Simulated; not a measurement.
The elements of this relaxed trial crystal are hidden behind letters.

```
lattice vectors (Å)
   5.1538    0.0000    0.0000
   0.0000    5.1538    0.0000
   0.0000    0.0000    4.9524
fractional positions
X 0.1786 0.6816 0.4320
X 0.8214 0.3184 0.4320
X 0.3184 0.1786 0.4320
X 0.6816 0.8214 0.4320
X 0.0000 0.0000 0.8281
Z 0.5000 0.5000 0.9824
Q 0.0000 0.0000 0.2108
```

Theory: DFT PBE, scalar-relativistic, plane waves, PAW. Plane waves to 420 eV, a 6×6×6 mesh through Γ for the 7-atom cell and 0.10 eV Gaussian smearing; no spin polarisation.

```
Space group                              : P4 (No. 75)
Conventional cell                        : a = 5.154 Å, c = 4.952 Å
Volume per atom                          : 18.79 Å³
Density                                  : 6.97 g/cm³
Energy over the elements                 : −0.15 eV/atom
Gap on the 6×6×6 mesh of the 7-atom cell : 0 eV (a metal)
```

Energies are uncorrected and count from the elements' standard states at the same level.

Q: X is a d-block element of period 4, Z is a p-block element of period 6 and Q is a p-block element of period 2. Which elements are they?

A: X = Zn, Z = Bi, Q = O, so the formula is Zn5BiO. Density times volume gives a mean mass of 6.97 × 18.79/1.6605 = 78.9 u per atom, and this set has 78.8 u. Zn on a site of symmetry 1 is surrounded by 1 O at 2.18 Å, 6 Zn at 2.63–2.72 Å, 1 Bi at 2.93 Å and 1 Bi at 3.32 Å; Bi has 4 Zn at 2.93 Å and 4 Zn at 3.32 Å; O has 1 Zn at 1.89 Å and 4 Zn at 2.18 Å; 1 more site not described. Other sets within the hints have nearly the same mass, so mass alone doesn't settle it; this one was computed.

Spin–orbit coupling, which can matter for Bi, is left out. With its atoms moved at random it went lower on a coarse mesh, which no converged run confirmed. Another cell of the same search, in Cm, lies 69 meV/atom lower, so this cell isn't the stable form at this level.

Timing: 3 of the runs behind this (PBE cell relaxation; inputs of 7 atoms) needed 58 s to 3.8 min of wall time each, on one thread of Intel Xeon 6975P-C (Granite Rapids). Launch command: `dft run input.yaml --threads 1 --pin off --max-ram 2560MiB --backend cpu --events-out ev --progress --plain --runs-dir out`. The hosts were shared with other jobs. The program was a development build.
